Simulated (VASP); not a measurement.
**A VASP 6.6.1 single-point calculation on BaO**

INCAR

```
NELM = 120
ISMEAR = -1
NBANDS = 15
NSW = 0
LREAL = .FALSE.
ENCUT = 520
ISIF = 2
IBRION = -1
LWAVE = .FALSE.
SIGMA = 0.02
LASPH = .TRUE.
PREC = Accurate
EDIFF = 1E-7
LCHARG = .FALSE.
GGA = PE
IVDW = 20
```

KPOINTS

```
KPOINTS created by Atomic Simulation Environment
0
Gamma
8 8 8
0 0 0
```

POSCAR

```
Ba O
 1.0000000000000000
    -0.0345539921000000    2.7651081162000000    2.7651081162000000
     2.7651081162000000   -0.0345539921000000    2.7651081162000000
     2.7651081162000000    2.7651081162000000   -0.0345539921000000
 Ba  O
   1   1
Cartesian
  0.0000000000000000  0.0000000000000000  0.0000000000000000
  2.7478311201499994  2.7478311201499994  2.7478311201499994
```

The recommended PBE PAW datasets give the neutral cell 16 valence electrons.

Command

```
mpirun -np 1 vasp_std
```

How does this run end, and what does it give?

It converged. Results: gap between bands v and c on the k mesh 2.02 eV; least direct gap on the k mesh 2.02 eV; pressure -2.6 GPa. Band v is the last that the valence electrons fill when counted band by band, and c is the next.

OSZICAR

```
N       E                     dE             d eps       ncg     rms          rms(c)
DAV:   1     0.790250410054E+02    0.79025E+02   -0.78933E+03  1950   0.991E+02
DAV:   2    -0.105327970946E+02   -0.89558E+02   -0.79547E+02  2766   0.198E+02
DAV:   3    -0.143661861980E+02   -0.38334E+01   -0.38086E+01  2421   0.417E+01
DAV:   4    -0.144131052184E+02   -0.46919E-01   -0.46905E-01  2427   0.467E+00
DAV:   5    -0.144140513180E+02   -0.94610E-03   -0.94610E-03  2329   0.581E-01    0.951E+00
DAV:   6    -0.120623274894E+02    0.23517E+01   -0.88241E+00  2069   0.217E+01    0.624E+00
DAV:   7    -0.118239258932E+02    0.23840E+00   -0.65671E-01  2183   0.631E+00    0.218E+00
DAV:   8    -0.117996136875E+02    0.24312E-01   -0.10508E-01  2440   0.325E+00    0.546E-01
DAV:   9    -0.117986700055E+02    0.94368E-03   -0.10186E-02  2258   0.946E-01    0.164E-01
DAV:  10    -0.117999565939E+02   -0.12866E-02   -0.27420E-03  2132   0.408E-01    0.487E-02
DAV:  11    -0.117999351282E+02    0.21466E-04   -0.16088E-04  2489   0.105E-01    0.270E-02
DAV:  12    -0.117999425053E+02   -0.73770E-05   -0.21834E-05  2111   0.401E-02    0.426E-03
DAV:  13    -0.117999419736E+02    0.53161E-06   -0.15698E-06  2426   0.109E-02    0.169E-03
DAV:  14    -0.117999422417E+02   -0.26802E-06   -0.62027E-07  2125   0.614E-03    0.130E-03
DAV:  15    -0.117999422215E+02    0.20180E-07   -0.77361E-08  1716   0.210E-03
   1 F= -.13132721E+02 E0= -.13132721E+02  d E =-.146932E-11
```

On sound settings PBE gives a gap of 2.02 eV on its mesh and a pressure of 1.9 GPa for the intended cell.

Time and hardware: the VASP run behind this (2 atoms in its input) needed 44 s of wall time on one MPI rank of Intel Xeon Platinum 8488C. The host was shared with other jobs.
